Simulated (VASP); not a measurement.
# TiO₂: G0W0 on PBE, by vacuum

TiO₂, sheet, 3 atoms in the cell. PBE, GW; PAW potentials O_GW, Ti_sv_GW (PBE set).

| Vacuum (Å) | Quasiparticle gap on the mesh (eV) | Gap of the starting point on the mesh (eV) | Quasiparticle gap at the zone centre (eV) | Starting gap at the zone centre (eV) | Correction of the gap between the band edges on the mesh (eV) | Time (s) |
|---|---|---|---|---|---|---|
| 6 | 4.93 | 2.70 | 5.08 | 2.87 | 2.23 | 65 |
| 9 | 5.08 | 2.70 | 5.24 | 2.87 | 2.38 | 101 |
| 12 | 5.21 | 2.70 | 5.36 | 2.87 | 2.50 | 151 |
| 15 | 5.31 | 2.70 | 5.46 | 2.87 | 2.60 | 237 |

Limits: the sum over empty states is short: their number is 0.6 times that of the plane waves under the response cutoff; the gaps are those between levels on the mesh, so a band edge that lies off it isn't seen; the Coulomb term isn't truncated, so periodic images screen the sheet at any of these heights, and a lone sheet's gap is wider.

## Input of the first row

INCAR.step1:
```
PREC = Accurate
ENCUT = 500
ISMEAR = 0
SIGMA = 0.05
LASPH = True
LREAL = False
GGA = PE
ALGO = Normal
EDIFF = 1E-8
NELM = 150
LWAVE = True
LCHARG = False
KPAR = 4
```

INCAR.step2, as INCAR.step1 but for:
```
- ALGO = Normal
- NELM = 150
+ ALGO = Exact
+ NELM = 1
+ ISTART = 1
+ NBANDS = 72
+ LOPTICS = True
```

INCAR.step3:
```
PREC = Accurate
ENCUT = 500
ISMEAR = 0
SIGMA = 0.05
LASPH = True
LREAL = False
GGA = PE
ALGO = EVGW0
NBANDS = 72
NBANDSGW = 16
ENCUTGW = 80
NOMEGA = 96
PRECFOCK = Fast
ISTART = 1
LWAVE = False
LCHARG = False
NELMGW = 1
OMEGAMAX = 30
KPAR = 4
```

KPOINTS:
```
k-points
0
Gamma
  6 6 1
```

POSCAR:
```
TiO2
1.0
    2.9946624030      0.0000000000      0.0000000000
    1.4973312015      2.5934537167      0.0000000000
    0.0000000000      0.0000000000      7.9352701430
O Ti
2 1
Direct
    0.0000000000      0.0000000000      0.6219410372
    0.6666666667      0.6666666667      0.3780589628
    0.3333333333      0.3333333333      0.5000000000
```

Commands (each step's output is kept before the next begins):
```
cat potpaw_PBE.64/O_GW/POTCAR potpaw_PBE.64/Ti_sv_GW/POTCAR > POTCAR
cp INCAR.step1 INCAR
mpirun -np 4 vasp_std > vasp.out
cp INCAR.step2 INCAR
mpirun -np 4 vasp_std > vasp.out
cp INCAR.step3 INCAR
mpirun -np 4 vasp_std > vasp.out
```

VASP 6.6.1 took 65 s on 4 cores (Intel Xeon Platinum 8259CL @ 2.50GHz (Skylake/Cascade Lake)), a shared host.
